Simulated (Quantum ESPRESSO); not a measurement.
# AlN (F-43m): modes at Γ and the response to a field, part 3 of 4

Aim: the zone-centre modes of AlN (F-43m).

Quantum ESPRESSO 7.5; DFT LDA, scalar-relativistic, plane waves, PseudoDojo norm-conserving pseudopotentials.

So far. Step 6 (Zone-centre analysis): The rule moves no optical mode by more than 0.1 cm⁻¹. Step 7 (Modes along a direction of q (1 0 0)): The field moves one mode, from 670 to 906 cm⁻¹; the others stay.

## (9) Zone-centre response, volume × 0.94

It starts from a fresh copy of the ground state of step 8.

Input file ph.in:

```
phonons
&INPUTPH
  prefix = 'x'
  outdir = './tmp'
  fildyn = 's.dyn'
  tr2_ph = 1.0d-18
  epsil  = .true.
/
0.000000000000 0.000000000000 0.000000000000
```

On the command line:

```console
> OMP_NUM_THREADS=1 mpirun -n 4 ph.x -nk 4 -in ph.in > ph.out
```

The program printed:

```text
[banners, grids, parts of the stress and lines that vanish by symmetry left out]
[banner, memory and clock lines left out]
Program PHONON v.7.5

     ./tmp/x.save/

     IMPORTANT: XC functional enforced from input :
     Exchange-correlation= PW
                           (   1   4   0   0   0   0   0)
     Any further DFT definition will be discarded
     Please, verify this is what you really want

     G-vector sticks info

     Reading collected, re-writing distributed wavefunctions in ./tmp/

     Number and degeneracy of irreps per q-point
       N         xq(1)         xq(2)         xq(3)   N irreps
       1   0.000000000   0.000000000   0.000000000       2
        3   3

     Calculation of q =    0.0000000   0.0000000   0.0000000

     phonons

     bravais-lattice index     =            0
     lattice parameter (alat)  =       5.6717  a.u.
     unit-cell volume          =     129.0118 (a.u.)^3
     number of atoms/cell      =            2
     number of atomic types    =            2
     kinetic-energy cut-off    =      92.0000  Ry
     charge density cut-off    =     368.0000  Ry
     convergence threshold     =      1.0E-18
     beta                      =       0.7000
     number of iterations used =            4
     Exchange-correlation= PW
                           (   1   4   0   0   0   0   0)

     celldm(1)=    5.67172  celldm(2)=    0.00000  celldm(3)=    0.00000
     celldm(4)=    0.00000  celldm(5)=    0.00000  celldm(6)=    0.00000

     crystal axes: (cart. coord. in units of alat)
               a(1) = ( -0.7071  0.0000  0.7071 )
               a(2) = (  0.0000  0.7071  0.7071 )
               a(3) = ( -0.7071  0.7071  0.0000 )

     reciprocal axes: (cart. coord. in units 2 pi/alat)
               b(1) = ( -0.7071 -0.7071  0.7071 )
               b(2) = (  0.7071  0.7071  0.7071 )
               b(3) = ( -0.7071  0.7071 -0.7071 )

     Atoms inside the unit cell:

     Cartesian axes

     site n.  atom      mass           positions (alat units)
        1  Al     26.9815   tau(    1) = (    0.00000    0.00000    0.00000  )
        2  N      14.0070   tau(    2) = (   -1.06066    1.06066    1.06066  )

     Computing dynamical matrix for
                    q = (   0.0000000   0.0000000   0.0000000 )

     25 Sym.Ops. (with q -> -q+G )

     G cutoff =  299.8594  (  15353 G-vectors)     FFT grid: ( 36, 36, 36)
     number of k points=    29
                       cart. coord. in units 2pi/alat
        k(    1) = (   0.0000000   0.0000000   0.0000000), wk =   0.0039062
        k(    2) = (  -0.0883883   0.0883883  -0.0883883), wk =   0.0312500
        k(    3) = (  -0.1767767   0.1767767  -0.1767767), wk =   0.0312500
        [... further k-points left out ...]

     PseudoPot. # 1 for Al read from file:
     ./pseudo/Al.upf
     Pseudo is Norm-conserving + core correction, Zval =  3.0
     Using radial grid of 1854 points,  6 beta functions with:
                l(1) =   0
                l(2) =   0
                l(3) =   1
                l(4) =   1
                l(5) =   2
                l(6) =   2

     PseudoPot. # 2 for N  read from file:
     ./pseudo/N.upf
     Pseudo is Norm-conserving + core correction, Zval =  5.0
     Using radial grid of 1058 points,  4 beta functions with:
                l(1) =   0
                l(2) =   0
                l(3) =   1
                l(4) =   1

     Mode symmetry, T_d (-43m)  point group:

     Electric field:
     Dielectric constant
     Born effective charges as d Force / d E

     Atomic displacements:
     There are    2 irreducible representations

     Representation     1      3 modes -  To be done

     Representation     2      3 modes -  To be done

     Alpha used in Ewald sum =   2.8000

     Electric Fields Calculation

      iter #   1   av.it.:   7.0
      thresh= 1.000E-02 alpha_mix =  0.700 |ddv_scf|^2 =  4.950E-08

      iter #   2   av.it.:  11.8
      thresh= 2.225E-05 alpha_mix =  0.700 |ddv_scf|^2 =  3.990E-10

      iter #   3   av.it.:  12.2
      thresh= 1.997E-06 alpha_mix =  0.700 |ddv_scf|^2 =  2.918E-11

      iter #   4   av.it.:  12.2
      thresh= 5.402E-07 alpha_mix =  0.700 |ddv_scf|^2 =  2.497E-13

      iter #   5   av.it.:  11.4
      thresh= 4.997E-08 alpha_mix =  0.700 |ddv_scf|^2 =  4.702E-16

      iter #   6   av.it.:  12.1
      thresh= 2.168E-09 alpha_mix =  0.700 |ddv_scf|^2 =  3.289E-18

      iter #   7   av.it.:  12.2
      thresh= 1.814E-10 alpha_mix =  0.700 |ddv_scf|^2 =  2.643E-20

     End of electric fields calculation

          Dielectric constant in cartesian axis

          (       4.410074045      -0.000000000       0.000000000 )
          (      -0.000000000       4.410074045      -0.000000000 )
          (       0.000000000      -0.000000000       4.410074045 )

          Effective charges (d Force / dE) in cartesian axis without acoustic sum rule applied (asr)

           atom    1  Al    Mean Z*:        2.51992
      Ex  (        2.51992       -0.00000       -0.00000 )
      Ey  (       -0.00000        2.51992       -0.00000 )
      Ez  (       -0.00000       -0.00000        2.51992 )
           atom    2  N     Mean Z*:       -2.52293
      Ex  (       -2.52293        0.00000        0.00000 )
      Ey  (        0.00000       -2.52293        0.00000 )
      Ez  (        0.00000        0.00000       -2.52293 )

          Effective charges Sum: Mean:       -0.00301
             -0.00301        0.00000        0.00000
              0.00000       -0.00301        0.00000
              0.00000        0.00000       -0.00301

          Effective charges (d Force / dE) in cartesian axis with asr applied:
           atom    1  Al    Mean Z*:        2.52142
      E*x (        2.52142       -0.00000       -0.00000 )
      E*y (       -0.00000        2.52142       -0.00000 )
      E*z (       -0.00000       -0.00000        2.52142 )
           atom    2  N     Mean Z*:       -2.52142
      E*x (       -2.52142        0.00000        0.00000 )
      E*y (        0.00000       -2.52142        0.00000 )
      E*z (        0.00000        0.00000       -2.52142 )

     Representation #   1 modes #   1   2   3

     Self-consistent Calculation

      iter #   1   av.it.:   7.9
      thresh= 1.000E-02 alpha_mix =  0.700 |ddv_scf|^2 =  5.844E-07

      iter #   2   av.it.:  12.3
      thresh= 7.644E-05 alpha_mix =  0.700 |ddv_scf|^2 =  4.975E-09

      iter #   3   av.it.:  12.4
      thresh= 7.054E-06 alpha_mix =  0.700 |ddv_scf|^2 =  8.405E-11

      iter #   4   av.it.:  12.4
      thresh= 9.168E-07 alpha_mix =  0.700 |ddv_scf|^2 =  6.925E-13

      iter #   5   av.it.:  12.2
      thresh= 8.322E-08 alpha_mix =  0.700 |ddv_scf|^2 =  1.694E-15

      iter #   6   av.it.:  12.1
      thresh= 4.116E-09 alpha_mix =  0.700 |ddv_scf|^2 =  1.797E-17

      iter #   7   av.it.:  12.2
      thresh= 4.239E-10 alpha_mix =  0.700 |ddv_scf|^2 =  1.614E-19

     End of self-consistent calculation

     Convergence has been achieved

     Representation #   2 modes #   4   5   6

     Self-consistent Calculation

      iter #   1   av.it.:   5.8
      thresh= 1.000E-02 alpha_mix =  0.700 |ddv_scf|^2 =  3.596E-09

      iter #   2   av.it.:  12.5
      thresh= 5.997E-06 alpha_mix =  0.700 |ddv_scf|^2 =  2.286E-10

      iter #   3   av.it.:  12.2
      thresh= 1.512E-06 alpha_mix =  0.700 |ddv_scf|^2 =  3.912E-12

      iter #   4   av.it.:  12.3
      thresh= 1.978E-07 alpha_mix =  0.700 |ddv_scf|^2 =  3.159E-14

      iter #   5   av.it.:  12.7
      thresh= 1.777E-08 alpha_mix =  0.700 |ddv_scf|^2 =  1.458E-16

      iter #   6   av.it.:  12.7
      thresh= 1.208E-09 alpha_mix =  0.700 |ddv_scf|^2 =  4.535E-18

      iter #   7   av.it.:  12.4
      thresh= 2.130E-10 alpha_mix =  0.700 |ddv_scf|^2 =  2.637E-20

     End of self-consistent calculation

     Convergence has been achieved

     Number of q in the star =    1
     List of q in the star:
          1   0.000000000   0.000000000   0.000000000

          Dielectric constant in cartesian axis

          (       4.410074045      -0.000000000       0.000000000 )
          (      -0.000000000       4.410074045      -0.000000000 )
          (       0.000000000      -0.000000000       4.410074045 )

          Effective charges (d Force / dE) in cartesian axis without acoustic sum rule applied (asr)

           atom    1  Al    Mean Z*:        2.51992
      Ex  (        2.51992       -0.00000       -0.00000 )
      Ey  (       -0.00000        2.51992       -0.00000 )
      Ez  (       -0.00000       -0.00000        2.51992 )
           atom    2  N     Mean Z*:       -2.52293
      Ex  (       -2.52293        0.00000        0.00000 )
      Ey  (        0.00000       -2.52293        0.00000 )
      Ez  (        0.00000        0.00000       -2.52293 )

          Effective charges Sum: Mean:       -0.00301
             -0.00301        0.00000        0.00000
              0.00000       -0.00301        0.00000
              0.00000        0.00000       -0.00301

          Effective charges (d Force / dE) in cartesian axis with asr applied:
           atom    1  Al    Mean Z*:        2.52142
      E*x (        2.52142       -0.00000       -0.00000 )
      E*y (       -0.00000        2.52142       -0.00000 )
      E*z (       -0.00000       -0.00000        2.52142 )
           atom    2  N     Mean Z*:       -2.52142
      E*x (       -2.52142        0.00000        0.00000 )
      E*y (        0.00000       -2.52142        0.00000 )
      E*z (        0.00000        0.00000       -2.52142 )

     Diagonalizing the dynamical matrix

     q = (    0.000000000   0.000000000   0.000000000 )

 **************************************************************************
     freq (    1) =       0.029237 [THz] =       0.975228 [cm-1]
     freq (    2) =       0.029237 [THz] =       0.975228 [cm-1]
     freq (    3) =       0.029237 [THz] =       0.975228 [cm-1]
     freq (    4) =      21.889316 [THz] =     730.148976 [cm-1]
     freq (    5) =      21.889316 [THz] =     730.148976 [cm-1]
     freq (    6) =      21.889316 [THz] =     730.148976 [cm-1]
 **************************************************************************

     Mode symmetry, T_d (-43m)  point group:

     freq (   1-   3) =          1.0  [cm-1]   --> T_2  G_15 P_4   I+R
     freq (   4-   6) =        730.1  [cm-1]   --> T_2  G_15 P_4   I+R
```

Wall time 31 s (4 MPI ranks of Arm Neoverse V1, shared host); 2 min of CPU time.

Read from the output:

* miss of the charge sum rule: 0.003010 e
* largest acoustic frequency at the zone centre before the sum rule: 0.98 cm⁻¹
* highest optical zone-centre mode (no LO-TO term): 730.1 cm⁻¹
* lowest optical zone-centre mode: 730.1 cm⁻¹
* mean high-frequency dielectric constant: 4.410
* largest Born charge in size (third of the trace): 2.523 e

Born charge (rows field, columns displacement), before the sum rule (e), principal values of the symmetric part by kind of site:

```tsv
atom	atoms with these values	low	middle	high	mean
Al1	1	2.52	2.52	2.52	2.52
N2	1	-2.52	-2.52	-2.52	-2.52
```

In full for N2:

```
-2.52  0.00  0.00
 0.00 -2.52  0.00
 0.00  0.00 -2.52
```

High-frequency dielectric tensor:

```
4.41 0.00 0.00
0.00 4.41 0.00
0.00 0.00 4.41
```

The highest optical mode without the LO-TO term lies at 730.1 cm⁻¹.

## (10) Self-consistent run for the response, volume × 0.97

Input file scf.in:

```
&CONTROL
  calculation = 'scf'
  prefix      = 'x'
  outdir      = './tmp'
  pseudo_dir  = './pseudo'
  tprnfor     = .true.
  tstress     = .true.
/
&SYSTEM
  ibrav       = 0
  nat         = 2
  ntyp        = 2
  ecutwfc     = 92.0
  occupations = 'fixed'
  nbnd        = 6
/
&ELECTRONS
  conv_thr         = 1.0d-12
  mixing_beta      = 0.7
  electron_maxstep = 100
/
ATOMIC_SPECIES
 Al     26.9815  Al.upf
 N      14.0070  N.upf
CELL_PARAMETERS angstrom
    -2.144612637    0.000000000    2.144612637
     0.000000000    2.144612637    2.144612637
    -2.144612637    2.144612637    0.000000000
ATOMIC_POSITIONS crystal
 Al     0.000000000   0.000000000   0.000000000
 N      0.750000000   0.750000000   0.750000000
K_POINTS automatic
 8 8 8 0 0 0
```

On the command line:

```console
> OMP_NUM_THREADS=1 mpirun -n 4 pw.x -nk 4 -in scf.in > scf.out
```

The program printed:

```text
[banners, grids, parts of the stress and lines that vanish by symmetry left out]
[banner, memory and clock lines left out]
Program PWSCF v.7.5

[...]
kinetic-energy cutoff     =      92.0000  Ry
     charge density cutoff     =     368.0000  Ry
     scf convergence threshold =      1.0E-12
[...]
Exchange-correlation= SLA  PW   NOGX NOGC
                           (   1   4   0   0   0   0   0)
[...]
24 Sym. Ops. (no inversion) found
[...]
number of k points=    29
[...]
End of self-consistent calculation
[...]
highest occupied, lowest unoccupied level (ev):     7.2224   10.5072
!    total energy              =     -25.68327641 Ry
[...]
convergence has been achieved in  18 iterations
[...]
atom    1 type  1   force =     0.00000000   -0.00000000    0.00000000
     atom    2 type  2   force =     0.00000000    0.00000000    0.00000000
     Total force =     0.000000     Total SCF correction =     0.000000
[...]
total   stress  (Ry/bohr**3)                   (kbar)     P=       68.05
[...]
XML data file, charge density, pseudopotentials, collected wavefunctions
```

Wall time 4.2 s (4 MPI ranks).

Numbers from this step:

| Item | Value |
| --- | --- |
| volume per atom | 9.864 Å³ |
| pressure | 6.805 GPa |
| gap on the k-mesh | 3.285 eV |

## (11) Zone-centre response, volume × 0.97

It starts from a fresh copy of the ground state of step 10.

ph.in is that of step 9.

On the command line:

```console
> OMP_NUM_THREADS=1 mpirun -n 4 ph.x -nk 4 -in ph.in > ph.out
```

The program printed:

```text
[banners, grids, parts of the stress and lines that vanish by symmetry left out]
[banner, memory and clock lines left out]
Program PHONON v.7.5

[...]
Exchange-correlation= PW
                           (   1   4   0   0   0   0   0)
[...]
kinetic-energy cut-off    =      92.0000  Ry
     charge density cut-off    =     368.0000  Ry
     convergence threshold     =      1.0E-18
[...]
Exchange-correlation= PW
                           (   1   4   0   0   0   0   0)
[...]
q = (   0.0000000   0.0000000   0.0000000 )
     25 Sym.Ops. (with q -> -q+G )
     G cutoff =  306.2059  (  16049 G-vectors)     FFT grid: ( 36, 36, 36)
     number of k points=    29
[...]
Mode symmetry, T_d (-43m)  point group:
[...]
Dielectric constant
[...]
End of electric fields calculation
          Dielectric constant in cartesian axis
          (       4.452926662      -0.000000000       0.000000000 )
[...]
Ey  (       -0.00000        2.52418        0.00000 )
      Ez  (       -0.00000       -0.00000        2.52418 )
           atom    2  N     Mean Z*:       -2.52722
      Ex  (       -2.52722       -0.00000        0.00000 )
      Ey  (       -0.00000       -2.52722       -0.00000 )
      Ez  (        0.00000       -0.00000       -2.52722 )
          Effective charges Sum: Mean:       -0.00304
[...]
Effective charges (d Force / dE) in cartesian axis with asr applied:
           atom    1  Al    Mean Z*:        2.52570
[...]
atom    2  N     Mean Z*:       -2.52570
[...]
q = (    0.000000000   0.000000000   0.000000000 )
[...]
freq (    1) =       0.076506 [THz] =       2.551971 [cm-1]
     freq (    2) =       0.076506 [THz] =       2.551971 [cm-1]
     freq (    3) =       0.076506 [THz] =       2.551971 [cm-1]
     freq (    4) =      20.954523 [THz] =     698.967639 [cm-1]
     freq (    5) =      20.954523 [THz] =     698.967639 [cm-1]
     freq (    6) =      20.954523 [THz] =     698.967639 [cm-1]
[...]
Mode symmetry, T_d (-43m)  point group:
     freq (   1-   3) =          2.6  [cm-1]   --> T_2  G_15 P_4   I+R
     freq (   4-   6) =        699.0  [cm-1]   --> T_2  G_15 P_4   I+R
```

It took 31 s on 4 MPI ranks; 2.1 min of CPU time.

Numbers from this step:

```yaml
miss_of_the_charge_sum_rule: 0.003040 e
largest_acoustic_frequency_at_the_zone_centre_before_the_sum_rule: 2.55 cm⁻¹
highest_optical_zone_centre_mode_no_lo_to_term: 699.0 cm⁻¹
lowest_optical_zone_centre_mode: 699.0 cm⁻¹
mean_high_frequency_dielectric_constant: 4.453
largest_born_charge_in_size_third_of_the_trace: 2.527 e
```

Born charge (rows field, columns displacement), before the sum rule (e), principal values of the symmetric part by kind of site:

```tsv
atom	atoms with these values	low	middle	high	mean
Al1	1	2.52	2.52	2.52	2.52
N2	1	-2.53	-2.53	-2.53	-2.53
```

In full for Al1:

```
2.52 0.00 0.00
0.00 2.52 0.00
0.00 0.00 2.52
```

The highest optical mode without the LO-TO term lies at 699.0 cm⁻¹, -31.2 from the run before.

## (12) Self-consistent run for the response, volume × 1.03

scf.in, as its differences from that of step 10:

```diff
@@ -25,5 +25,5 @@
 CELL_PARAMETERS angstrom
-    -2.144612637    0.000000000    2.144612637
-     0.000000000    2.144612637    2.144612637
-    -2.144612637    2.144612637    0.000000000
+    -2.187949821    0.000000000    2.187949821
+     0.000000000    2.187949821    2.187949821
+    -2.187949821    2.187949821    0.000000000
 ATOMIC_POSITIONS crystal
```

On the command line:

```console
> OMP_NUM_THREADS=1 mpirun -n 4 pw.x -nk 4 -in scf.in > scf.out
```

The program printed:

```text
[banners, grids, parts of the stress and lines that vanish by symmetry left out]
[banner, memory and clock lines left out]
Program PWSCF v.7.5

[...]
kinetic-energy cutoff     =      92.0000  Ry
     charge density cutoff     =     368.0000  Ry
     scf convergence threshold =      1.0E-12
[...]
Exchange-correlation= SLA  PW   NOGX NOGC
                           (   1   4   0   0   0   0   0)
[...]
24 Sym. Ops. (no inversion) found
[...]
number of k points=    29
[...]
End of self-consistent calculation
[...]
highest occupied, lowest unoccupied level (ev):     6.5910    9.8466
!    total energy              =     -25.68337821 Ry
[...]
convergence has been achieved in  16 iterations
[...]
atom    1 type  1   force =     0.00000000    0.00000000   -0.00000000
     atom    2 type  2   force =    -0.00000000   -0.00000000    0.00000000
     Total force =     0.000000     Total SCF correction =     0.000000
[...]
total   stress  (Ry/bohr**3)                   (kbar)     P=      -58.49
[...]
XML data file, charge density, pseudopotentials, collected wavefunctions
```

Wall time 4 s (4 MPI ranks).

Numbers from this step:

```
volume per atom   : 10.47 Å³
pressure          : -5.849 GPa
gap on the k-mesh : 3.256 eV
```

## (13) Linear response at Γ, volume × 1.03

It starts from a fresh copy of the ground state of step 12.

ph.in is that of step 11.

On the command line:

```console
> OMP_NUM_THREADS=1 mpirun -n 4 ph.x -nk 4 -in ph.in > ph.out
```

The program printed:

```text
[banners, grids, parts of the stress and lines that vanish by symmetry left out]
[banner, memory and clock lines left out]
Program PHONON v.7.5

[...]
Exchange-correlation= PW
                           (   1   4   0   0   0   0   0)
[...]
kinetic-energy cut-off    =      92.0000  Ry
     charge density cut-off    =     368.0000  Ry
     convergence threshold     =      1.0E-18
[...]
Exchange-correlation= PW
                           (   1   4   0   0   0   0   0)
[...]
q = (   0.0000000   0.0000000   0.0000000 )
     25 Sym.Ops. (with q -> -q+G )
     G cutoff =  318.7062  (  16865 G-vectors)     FFT grid: ( 36, 36, 36)
     number of k points=    29
[...]
Mode symmetry, T_d (-43m)  point group:
[...]
Dielectric constant
[...]
End of electric fields calculation
          Dielectric constant in cartesian axis
          (       4.551523464      -0.000000000      -0.000000000 )
[...]
Ey  (        0.00000        2.53252       -0.00000 )
      Ez  (        0.00000        0.00000        2.53252 )
           atom    2  N     Mean Z*:       -2.53572
      Ex  (       -2.53572       -0.00000        0.00000 )
      Ey  (       -0.00000       -2.53572        0.00000 )
      Ez  (        0.00000        0.00000       -2.53572 )
          Effective charges Sum: Mean:       -0.00321
[...]
Effective charges (d Force / dE) in cartesian axis with asr applied:
           atom    1  Al    Mean Z*:        2.53412
[...]
atom    2  N     Mean Z*:       -2.53412
[...]
q = (    0.000000000   0.000000000   0.000000000 )
[...]
freq (    1) =      -0.042910 [THz] =      -1.431323 [cm-1]
     freq (    2) =      -0.042910 [THz] =      -1.431323 [cm-1]
     freq (    3) =      -0.042910 [THz] =      -1.431323 [cm-1]
     freq (    4) =      19.235078 [THz] =     641.613131 [cm-1]
     freq (    5) =      19.235078 [THz] =     641.613131 [cm-1]
     freq (    6) =      19.235078 [THz] =     641.613131 [cm-1]
[...]
Mode symmetry, T_d (-43m)  point group:
     freq (   1-   3) =         -1.4  [cm-1]   --> T_2  G_15 P_4   I+R
     freq (   4-   6) =        641.6  [cm-1]   --> T_2  G_15 P_4   I+R
```

The job ended after 32 s (4 MPI ranks; 2.1 min of CPU time).

Numbers from this step:

| Quantity | Value |
| --- | --- |
| miss of the charge sum rule | 0.003200 e |
| largest acoustic frequency at the zone centre before the sum rule | -1.43 cm⁻¹ |
| highest optical zone-centre mode (no LO-TO term) | 641.6 cm⁻¹ |
| lowest optical zone-centre mode | 641.6 cm⁻¹ |
| mean high-frequency dielectric constant | 4.551 |
| largest Born charge in size (third of the trace) | 2.536 e |

Born charge (rows field, columns displacement), before the sum rule (e), principal values of the symmetric part by kind of site:

```tsv
atom	atoms with these values	low	middle	high	mean
Al1	1	2.53	2.53	2.53	2.53
N2	1	-2.54	-2.54	-2.54	-2.54
```

In full for Al1:

```
2.53 0.00 0.00
0.00 2.53 0.00
0.00 0.00 2.53
```

The highest optical mode without the LO-TO term lies at 641.6 cm⁻¹, -57.4 from the run before.

[end of part 3 of 4]

[Host names and launcher messages were left out of these logs when they were recorded.]

[Logs are printed without paths, hosts, clocks, repeated set-up lines and the standing remarks that a program may print on its own settings, such as how far it seeks lower states.]

[Hosts, paths, dates, database ids (printed as entryN), source tags and the programs' standing remarks are cut or masked in the printed files.]
